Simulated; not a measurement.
# Structure optimisation: manganese, dhcp

The calculation used an electronic-structure code, DFT, revPBE, plane waves (420 eV) with PAW, scalar-relativistic. (PAW data from PBE, frozen cores regenerated.)

k-point mesh 14×14×4, Fermi-Dirac smearing 0.05 eV, starting moments 3.00 ×4 μB. Cell and atoms relax.

Starting structure:

```
Mn
1.0
     2.55179    0.00000    0.00000
    -1.27589    2.20991    0.00000
     0.00000    0.00000    8.33414
Mn
4
Direct
  0.00000 0.00000 0.00000
  0.00000 0.00000 0.50000
  0.33333 0.66667 0.25000
  0.66667 0.33333 0.75000
```

The pressure at the start is -9.4 GPa. By how much does the volume change?

From 11.75 to 10.99 Å³ per atom, -6.5 %. The final cell has a = 2.501 Å, c = 8.112 Å (c/a = 3.243).

How much energy does the relaxation gain?

25.4 meV per atom.

Which magnetic state does it end in?

ferrimagnetic, largest moment 0.76 μB in the atomic sphere; moments 0.76 ×2, -0.68 ×2 μB.

Run time: the revPBE relaxation behind this (4 atoms in its input) took 81 s on 2 threads (processor not recorded). The program was a development build.
